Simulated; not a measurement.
The calculation used DFT PBE, scalar-relativistic, plane waves, PAW. All cells share a 420 eV cutoff and Γ-centred k meshes spaced at most about 0.3 Å⁻¹ (about 0.25 or finer for metals, 2π included). No spin polarisation.

These are static total energies at zero pressure.

Two relaxed structures of Ga₃BSb₂:

1.

```
CELL_PARAMETERS angstrom
3.76475 0.00000 0.00000
-1.88237 3.26037 0.00000
0.00000 0.00000 10.69927
ATOMIC_POSITIONS crystal
Ga 0.00000 0.00000 0.66364
Ga 0.66667 0.33333 0.83189
Ga 0.00000 0.00000 0.31902
B 0.00000 0.00000 0.12358
Sb 0.33333 0.66667 0.05017
Sb 0.33333 0.66667 0.48169
```

2.

```
CELL_PARAMETERS angstrom
3.48154 0.00000 0.00000
-1.74077 3.01510 0.00000
0.00000 0.00000 11.38586
ATOMIC_POSITIONS crystal
Ga 0.33333 0.66667 0.08841
Ga 0.66667 0.33333 0.91159
Ga 0.00000 0.00000 0.50000
B 0.00000 0.00000 0.00000
Sb 0.33333 0.66667 0.69376
Sb 0.66667 0.33333 0.30624
```

Question: Which would you expect to be lower, and how large is the difference?

Answer: Cell 1 is lower, by 47 meV/atom. Cell 1 has space group P3m1 (No. 156), 21.9 Å³/atom and no gap on its mesh; cell 2 has space group P-3m1 (No. 164), 19.9 Å³/atom and no gap. The shortest distance is 2.09 Å (Ga–B) in cell 1 and 2.25 Å (Ga–B) in cell 2. The lower one is the more open, so pressure narrows the difference. Even the lower one lies +0.26 eV/atom against the reference forms of the elements (uncorrected), so neither is stable at this level. In cell 1, Ga on its first site is surrounded by 3 Ga at 2.82 Å and 3 Sb at 2.92 Å; B is surrounded by 1 Ga at 2.09 Å and 3 Sb at 2.31 Å; Sb on its first site is surrounded by 3 B at 2.31 Å and 3 Ga at 3.19 Å; 3 more sites not described. In cell 2, Ga on a site of symmetry 3m has 3 B at 2.25 Å, 3 Ga at 2.84 Å and 3 Sb at 3.19 Å; around B lie 6 Ga at 2.25 Å; around Sb lie 3 Ga at 2.98 Å, 3 Ga at 3.19 Å and 6 Sb at 3.48 Å; 1 more site not described. Both come from invented guesses. The lowest form computed isn't among them: it has space group P3m1 (No. 156), 21.9 Å³/atom and lies 9 meV/atom below the best shown.

Spin–orbit coupling, which can matter for Sb, is left out. Cells relaxed within their symmetry can be saddle points. Some candidate types were left out of the draw beforehand, so a known form may be missing.
